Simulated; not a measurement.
**Structure relaxation of GaSi**

All numbers below come from DFT r2SCAN, scalar-relativistic, plane waves, PAW. Cutoff 500 eV, Γ-centred k mesh, Gaussian smearing, no spin polarisation in the final step.

The start puts GaSi on the sites of a reported CoO cell (I4/mmm, No. 139), with Ga in place of Co, Si in place of O, at a guessed volume.

```
CELL_PARAMETERS angstrom
-1.85154 1.85154 2.58731
1.85154 -1.85154 2.58731
1.85154 1.85154 -2.58731
ATOMIC_POSITIONS crystal
Ga 0.00000 0.00000 0.00000
Si 0.50000 0.50000 0.00000
```

Cell and atoms relax at zero pressure; the relaxation can't lower the symmetry of the start.

Energies over the elements count from the elements' standard structures at the same level, with no empirical corrections.

Task: What does it relax into?

Result: It ends in Fm-3m (No. 225). The result has the rock salt structure. Conventional cell: a = 5.195 Å. Ga is coordinated by 6 Si at 2.60 Å; Si has 6 Ga at 2.60 Å.

```cif
data_structure
_symmetry_space_group_name_H-M 'Fm-3m'
_symmetry_Int_Tables_number 225
_cell_length_a 5.1948
_cell_length_b 5.1948
_cell_length_c 5.1948
_cell_angle_alpha 90.000
_cell_angle_beta 90.000
_cell_angle_gamma 90.000
_cell_volume 140.18
loop_
_atom_site_label
_atom_site_type_symbol
_atom_site_symmetry_multiplicity
_atom_site_Wyckoff_symbol
_atom_site_fract_x
_atom_site_fract_y
_atom_site_fract_z
_atom_site_occupancy
Ga1 Ga 4 a 0.00000 0.00000 0.00000 1
Si1 Si 4 b 0.50000 0.00000 0.00000 1
```

Task: What are its volume, energy, density and gap?

Result: The volume per atom is 17.52 Å³ and the density is 4.63 g/cm³. The energy over the elements is 0.38 eV/atom and the gap on the 20×20×20 mesh is 0 eV (a metal).

The final run used a 20×20×20 mesh on its 2-atom cell and 0.10 eV smearing. The k mesh leaves about 4 meV/atom of noise in metals. Symmetry constrained the relaxation, so the result can be a saddle point. The steps took about 6 core-minutes in all.

Hardware for the timed run behind this: one thread of Intel Xeon at 2.5 GHz (Skylake/Cascade Lake). The host was shared, and the program was a development build.
